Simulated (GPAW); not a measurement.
Crystal: CuO.

```
Cu O
1.0
     2.55255    0.00000    0.00000
     0.00000    2.55255    0.00000
     0.00000    0.00000    2.55255
Cu O
1 1
Direct
  0.00000 0.00000 0.00000
  0.50000 0.50000 0.50000
```

Measurements of this composition are mostly on another form, of space group No. 15.

* Program: GPAW 26.7.0
* Task: relaxation of cell and atoms
* Functional: PBEsol
* Potentials or basis: PAW data sets generated in the run's folder for this functional
* Cutoff: 800 eV
* Basis: pw
* k mesh: 10 × 10 × 10
* Occupations: fermi-dirac, width 0.05 eV
* Spin: no spin polarisation

At the start: pressure 11.8 GPa; volume 8.32 Å³/atom.

Problem. Where does the relaxation end?

Solution. Over 4 steps the energy falls by 17.3 meV/atom and the volume is 8.75 Å³/atom (+5.2 %); space group Pm-3m (No. 221, to 0.05 Å).

Step by step:
| step | energy change (eV) | largest force (eV/Å) | pressure (GPa) | volume (Å³) |
| --- | --- | --- | --- | --- |
| 1 | 0.0000 | 0.0000 | 11.79 | 16.63 |
| 2 | -0.0149 | 0.0000 | 8.49 | 16.85 |
| 3 | -0.0343 | 0.0000 | 0.54 | 17.46 |
| 4 | -0.0345 | 0.0000 | 0.02 | 17.50 |

Final structure:
```xyz
2
Lattice="2.5963 0.0000 0.0000 0.0000 2.5963 0.0000 0.0000 0.0000 2.5963" Properties=species:S:1:pos:R:3 pbc="T T T"
Cu    0.0000    0.0000    0.0000
O     1.2981    1.2981    1.2981
```

Caveat: with this Cu data set, volumes or pressures lay over 1.5 % or 2 GPa off other programs in two to four cells of ten; the real-space grid changes only in steps as the cell moves; an odd number of electrons without spin polarisation forces a metal; a magnetic or distorted state may lie lower; the run has no spin polarisation.

The PBEsol cell relaxation behind this (2 atoms in its input) needed 76 s of wall time on one thread of Arm Neoverse V1. The host was shared with other jobs, which can slow a run.
